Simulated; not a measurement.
An ordered 4-atom cell of MgZnO2 on the zincblende lattice (R3m) at its r2SCAN geometry. The base run uses HSE06 on a modest mesh; each further run changes one setting, sensibly or not. Doubtful ones may also carry a cap on iterations. All numbers are computed, and spin polarisation is off unless an edit sets a moment.

Base input:
```yaml
crystal:
  lattice:
    - [1.6137571176, 0.9317031063, 5.2363915757]
    - [-1.6137571176, 0.9317031063, 5.2363915757]
    - [0.0, -1.8634062125, 5.2363915757]
  atoms:
    - { symbol: Mg, position: [1.0012440451, 0.0012440451, 0.0012440451] }
    - { symbol: Zn, position: [0.4992153593, 0.4992153593, 0.4992153593] }
    - { symbol: O, position: [0.3738385717, 0.3738385717, 0.3738385717] }
    - { symbol: O, position: [0.8757020238, 0.8757020238, 0.8757020238] }
kpoints:
  mp_grid: { grid: [4, 4, 4] }
hamiltonian:
  xc: hse06
scf:
  occupations: { method: fixed }
  n_extra_bands: 5
output:
  forces: true
  stress: true
  eigenvalues: true
```

Base results:
```
Basis set: ecut = 420 eV, 923 PW (Γ), FFT grids on a1−a3, a2−a3, a3
Symmetry: 6 space group operations
Space group: R3m (ITA 160)
k-points: 13 of 64 (time reversal used)
Exchange kernel: α = 0.2500, screened, ω = 0.2079 Å⁻¹, Wigner–Seitz truncation, v(0) = 1005.6012 eV·Å³, q-mesh 4×4×4
hybrid SCF converged: 2 outer / 13 inner (+3 warm-up)
Free energy (F): -6380.800962 eV
Fermi energy:    5.117259 eV
--- Forces (eV/Å), atoms counted from 1 ---
  atom   1  Mg      0.00000      0.00000    -0.03595
  atom   2  Zn      0.00000      0.00000      0.02688
  atom   3  O       0.00000      0.00000    -0.03894
  atom   4  O       0.00000      0.00000      0.04820
--- Stress (GPa, compression-positive) ---
        0.842645       0.000000       0.000000
        0.000000       0.842645       0.000000
        0.000000       0.000000       0.844615
  P = ⅓ Tr σ = 0.8433 GPa (8.433 kbar)
--- Band table (eV; the first three rows and the last of 13) ---
  k-point 0: bands = […, 0.3767, 3.8265, 3.8265, 4.8474, 5.1173, 5.1173, 8.5291, 14.0559, 15.6347, 20.3963, …]
  k-point 1: bands = […, 1.1296, 2.6178, 3.1221, 3.6164, 4.4433, 4.5650, 10.9886, 14.7198, 15.9490, 18.1039, …]
  k-point 2: bands = […, 0.9018, 1.8328, 2.8032, 3.3624, 3.4253, 4.0397, 13.5426, 13.7393, 16.0870, 17.2829, …]
  k-point 12: bands = […, 1.4542, 3.4513, 3.8454, 3.8454, 5.0698, 5.0698, 10.6748, 11.7220, 18.6367, 18.7522, …]
```
The gap over this mesh is 3.412 eV.

Command: `dft run input.yaml --threads 4 --pin off --max-ram 3686MiB --backend cpu --events-out ev --progress --plain --runs-dir out`. It took 11 s on 4 threads of Arm Neoverse V1, with other jobs on the host; peak host memory 0.84 GiB.

Q: These lines are set or replaced. What follows?
```yaml
hamiltonian:
  xc: lc_wpbe
```

A: The mean stress moves by -1.8 GPa and the gap on the mesh by +5.316 eV (to 8.728). It's another functional on the same cell, so totals aren't comparable.
```
Exchange kernel: α = 0.0000 at short range, 1.0000 at long range (ω = 0.7559 Å⁻¹), several ranges, Wigner–Seitz truncation, v(0) = 6884.9470 eV·Å³, q-mesh 4×4×4
hybrid SCF converged: 3 outer / 15 inner (+3 warm-up)
Free energy (F): -6385.241088 eV
Fermi energy:    2.107694 eV
--- Forces (eV/Å), atoms counted from 1 ---
  atom   1  Mg      0.00000      0.00000    -0.02018
  atom   2  Zn      0.00000      0.00000      0.01123
  atom   3  O       0.00000      0.00000      0.13159
  atom   4  O       0.00000      0.00000    -0.12262
--- Stress (GPa, compression-positive) ---
       -0.923260       0.000000       0.000000
        0.000000      -0.923260       0.000000
        0.000000       0.000000      -0.950979
  P = ⅓ Tr σ = -0.9325 GPa (-9.325 kbar)
```

Q: The input is altered as follows. How does the run end?
```yaml
scf:
  max_iter: 96
basis:
  ecutrho_ratio: 8
```

A: Energy, stress and gap stay within 1 meV an atom, 0.1 GPa and 0.005 eV of the base. The result hardly depends on this setting here.

Q: What happens with this change?
```yaml
scf:
  exx: { singularity: regularized }
```

A: Energy, stress and gap stay within 1 meV an atom, 0.1 GPa and 0.005 eV of the base. The result hardly depends on this setting here.

The program warns that its thresholds are loose for a hybrid's stress.

The meshes of the hybrids are coarse, so their gaps aren't converged to the digits shown.
